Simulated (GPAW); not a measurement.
TiC:

```
CELL_PARAMETERS angstrom
3.04209 0.00000 0.00000
-1.52104 2.63452 0.00000
0.00000 0.00000 2.69797
ATOMIC_POSITIONS crystal
Ti 0.00000 0.00000 0.50000
C 0.33333 0.66667 0.00000
```

The cell was built by a generator and needn't be a form met in nature.

| Item | Value |
| --- | --- |
| Program | GPAW 26.7.0 |
| Task | relaxation of cell and atoms |
| Functional | LDA |
| Potentials or basis | the program's PAW data sets (release 1.2.1) made for this functional |
| Cutoff | 800 eV |
| Basis | pw |
| k mesh | 10 × 10 × 10 |
| Occupations | fermi-dirac, width 0.05 eV |
| Spin | no spin polarisation |

At the start: pressure -11.0 GPa; volume 10.81 Å³/atom.

**Question.** Where does the relaxation end?

**Answer.** Over 10 steps the energy falls by 17.0 meV/atom and the volume is 10.29 Å³/atom (-4.8 %); space group P-6m2 (No. 187, to 0.05 Å).

Step by step:
```csv
step,energy change (eV),largest force (eV/Å),pressure (GPa),volume (Å³)
1,0.0000,0.0000,-11.02,21.62
2,-0.0141,0.0000,-8.69,21.38
3,-0.0298,0.0000,-4.28,20.96
4,-0.0326,0.0000,1.54,20.46
5,-0.0327,0.0000,1.44,20.47
6,-0.0329,0.0000,1.25,20.49
7,-0.0332,0.0000,0.98,20.51
8,-0.0335,0.0000,0.65,20.53
9,-0.0338,0.0000,0.28,20.56
10,-0.0340,0.0000,-0.10,20.59
```

Final structure:
```
Ti C
1.0
     2.99218    0.00000    0.00000
    -1.49609    2.59130    0.00000
     0.00000    0.00000    2.65552
Ti C
1 1
Direct
  0.00000 0.00000 0.50000
  0.33333 0.66667 0.00000
```

Caveat: the real-space grid changes only in steps as the cell moves.

Timing: the LDA cell relaxation behind this (2 atoms in its input) needed 2.8 min of wall time on one thread of Arm Neoverse V2. The host was shared with other jobs, which can slow a run.
